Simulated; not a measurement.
Input and command of a plane-wave DFT calculation:

```yaml
crystal:
  lattice:
    - [5.1782323292, 0.0, 0.0]
    - [-2.5891161646, 4.4844807438, 0.0]
    - [0.0, 0.0, 6.9615812948]
  atoms:
    - { symbol: Zr, position: [0.0, 0.0, 0.25] }
    - { symbol: Zr, position: [0.0, 0.0, 0.75] }
    - { symbol: Zr, position: [0.3333333333, 0.6666666667, 0.5534454555] }
    - { symbol: Zr, position: [0.6666666667, 0.3333333333, 0.0534454555] }
    - { symbol: Zr, position: [0.3333333333, 0.6666666667, 0.9465545445] }
    - { symbol: Zr, position: [0.6666666667, 0.3333333333, 0.4465545445] }
    - { symbol: F, position: [0.3333333333, 0.6666666667, 0.25] }
    - { symbol: F, position: [0.6666666667, 0.3333333333, 0.75] }
basis:
  ecutwfc: 420
kpoints:
  mp_grid: { grid: [6, 6, 4] }
hamiltonian:
  xc: pbe
scf:
  occupations: { method: gaussian, width: 0.1 }
  lower_state_search: "off"
output:
  forces: true
  stress: true
  eigenvalues: true
relax:
  adjacent_minimum: "off"
  f_tol: 0.04
  max_steps: 70
  cell: { stress_tol: 0.4 }
```

```bash
dft run input.yaml --threads 1 --pin off --max-ram 2560MiB --backend cpu --events-out ev --progress --plain --runs-dir out
```

Processor: AMD EPYC 7R43 64-Core Processor (Zen 3), 1 thread, on a host shared with other jobs.

Task: Estimate time, memory and problem size.

Result: About 70 s on 1 thread of AMD EPYC 7R43 64-Core Processor (Zen 3), with other jobs on the host, peak memory 0.54 GiB. It solves 52 bands at 21 k points (the mesh reduced by the symmetry that the task leaves, which can be less than the crystal's) with about 3173 plane waves (on the last cell), in 25 SCF iterations over 4 ionic steps.
